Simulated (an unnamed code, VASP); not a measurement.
One calculation of CuO, two programs

```
CELL_PARAMETERS angstrom
3.37580 0.00000 0.00000
0.00000 3.37580 0.00000
0.00000 0.00000 4.20288
ATOMIC_POSITIONS crystal
Cu 0.00000 0.50000 0.00000
Cu 0.50000 0.00000 0.50000
O 0.00000 0.00000 0.25000
O 0.00000 0.00000 0.75000
```

Measurements of this composition are mostly on another form, of space group No. 15.

Alike in both runs: task single point; functional PBE; k mesh 8 × 8 × 6; occupations fermi-dirac, width 0.05 eV; no spin polarisation.

```csv
,VASP,unnamed code
version,VASP 6.6.1,unnamed code
potentials or method,"VASP PAW PBE potentials, release 64 (Cu, O)",unnamed-code PAW
plane-wave cutoff (eV),520,420
valence electrons in the cell,34,50
```

```csv
,VASP,unnamed code,unnamed code less VASP
gap on the k mesh at the Fermi level (eV),none,none,-
pressure (GPa),2.8,2.3,-0.52
largest component of the traceless stress (GPa),26.13,26.67,+0.537
```

A gap of «none» marks a metal or a gap that the smearing closes. The two sets of potentials don't hold the same shells in valence.

Caveats: the run has no spin polarisation; semilocal functionals often make such compounds metallic where correlation or magnetic order opens a gap, which also shifts bond lengths; the pressure holds a Pulay correction of +0.6 GPa for the finite cutoff (unnamed code).

Run times:

- unnamed code: 5.9 s of wall time on 2 threads of an AMD EPYC (Zen 3), started by `dft run input.yaml --threads 2 --pin off --max-ram 5632MiB --backend cpu --events-out ev --progress --plain --runs-dir out`.

Each time is that of a single run on a host shared with other jobs, which can slow it. A run may also have computed things that aren't shown. The unnamed code was a development build. These times show the scale of the cost.
